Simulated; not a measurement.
# Si, dhcp: geometry optimisation

Theory: DFT, r2SCAN, plane waves (500 eV) with PAW, scalar-relativistic. (PAW data from PBE, frozen cores regenerated.)

k-point mesh 13×13×4, Fermi-Dirac smearing 0.1 eV, no spin polarisation. Cell and atoms relax.

Starting structure:

```xyz
4
Lattice="2.7692 0.0000 0.0000 -1.3846 2.3982 0.0000 0.0000 0.0000 9.0441" Properties=species:S:1:pos:R:3 pbc="T T T"
Si    0.0000    0.0000    0.0000
Si    0.0000    0.0000    4.5221
Si    0.0000    1.5988    2.2610
Si    1.3846    0.7994    6.7831
```

What cell does the relaxation end in?

P6_3/mmc with a = 2.675 Å, c = 8.887 Å (c/a = 3.322); 13.77 Å³ per atom against 15.02 at the start (-8.3 %).

How much energy does the relaxation gain?

27.2 meV per atom.

Timing: the r2SCAN relaxation behind this (4 atoms in its input) took 50 s of wall time on one thread of Intel Xeon Platinum 8259CL (Skylake/Cascade Lake). The host was shared with other jobs. The program was a development build.
